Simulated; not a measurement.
Two states of RbMnBr₃

```
Rb Br Mn
1.0
     3.77773    6.25498    0.21665
    -3.84260    6.29243    0.23178
    -0.01327    0.22701    6.47853
Rb Br Mn
2 6 2
Direct
  0.30598 0.34167 0.75238
  0.65182 0.65056 0.23342
  0.15481 0.16594 0.21616
  0.84684 0.33573 0.76387
  0.66177 0.14556 0.24687
  0.83858 0.85338 0.77206
  0.14618 0.69259 0.26273
  0.34714 0.83814 0.73654
  0.94852 0.99207 0.00473
  0.99352 0.97948 0.49333
```

Method: PBE, with U_eff = 1.12 eV on Mn d (all-electron-ortho-atomic projectors); PAW, plane waves to 420 eV, 3×3×3 (shifted by 0.5, 0.5, 0 steps) mesh, fermi-dirac occupations (width 0.1 eV), atoms fixed.

State A: Mn9 up, Mn10 down (collinear spin). State B: Mn9 up, Mn10 up (collinear spin).

Task: Which state is lower, and how do they differ?

Result: State A is lower by 16.1 meV an atom at zero smearing.

| state | free energy (meV/atom) | largest moment in a small sphere (μB) | net moment (μB/cell) | gap on mesh (eV) | pressure (GPa) | largest force (eV/Å) |
| --- | --- | --- | --- | --- | --- | --- |
| A | 0.0 | 4.23 | 0.00 | 2.43 | 3.2 | 2.98 |
| B | 16.0 | 4.28 | 10.00 | 1.67 | 3.6 | 3.20 |

Origin: a strained cell with displaced atoms, so it need not be a known compound. Caveats: an odd or shifted mesh can miss the band edges, so this level's true gap may be smaller; atoms or cell far from equilibrium.

Of two timed runs behind this (inputs of 10 atoms), the shorter took 94 s of wall time and the longer 97 s, on 2 threads of Arm Neoverse V1. Launch command: `dft run input.yaml --threads 2 --pin off --max-ram 5120MiB --backend cpu --events-out ev --progress --plain --runs-dir out`. The hosts were shared, so the times are rough. The program was a development build.
